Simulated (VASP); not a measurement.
Crystal: VN.

```
V N
1.0
     0.00000    2.04000    2.04000
     2.04000    0.00000    2.04000
     2.04000    2.04000    0.00000
V N
1 1
Direct
  0.00000 0.00000 0.00000
  0.50000 0.50000 0.50000
```

The cell was built by a generator and needn't be a form met in nature.

| Property | Result |
| --- | --- |
| Program | VASP 6.6.1 |
| Task | relaxation of cell and atoms |
| Functional | PBE |
| Potentials or basis | VASP PAW PBE potentials, release 64 (V_sv, N) |
| Cutoff | 700 eV |
| k mesh | 18 × 18 × 18 |
| Occupations | methfessel-paxton, width 0.1 eV |
| Spin | no spin polarisation |

At the start: pressure 9.5 GPa; volume 8.49 Å³/atom.

Q: How do energy, volume and symmetry change on relaxing?

A: Over 4 steps the energy falls by 7.0 meV/atom and the volume is 8.73 Å³/atom (+2.9 %); space group Fm-3m (No. 225, to 0.05 Å).

Step by step:
| step | energy change (eV) | largest force (eV/Å) | pressure (GPa) | volume (Å³) |
| --- | --- | --- | --- | --- |
| 1 | 0.0000 | 0.0000 | 9.52 | 16.98 |
| 2 | 0.0180 | 0.0000 | -12.71 | 18.25 |
| 3 | -0.0141 | 0.0000 | -0.17 | 17.47 |
| 4 | -0.0141 | 0.0000 | 0.04 | 17.46 |

Final structure:
```
V N
1.0
     0.00000    2.05920    2.05920
     2.05920    0.00000    2.05920
     2.05920    2.05920    0.00000
V N
1 1
Direct
  0.00000 0.00000 0.00000
  0.50000 0.50000 0.50000
```

Caveat: the run has no spin polarisation.

Cost: the PBE cell relaxation behind this (2 atoms in its input) took 99 s of wall time on one MPI rank of Intel Xeon 6975P-C (Granite Rapids). Command: `mpirun -np 1 vasp_std > vasp.out`. The host was shared, so the time is rough.
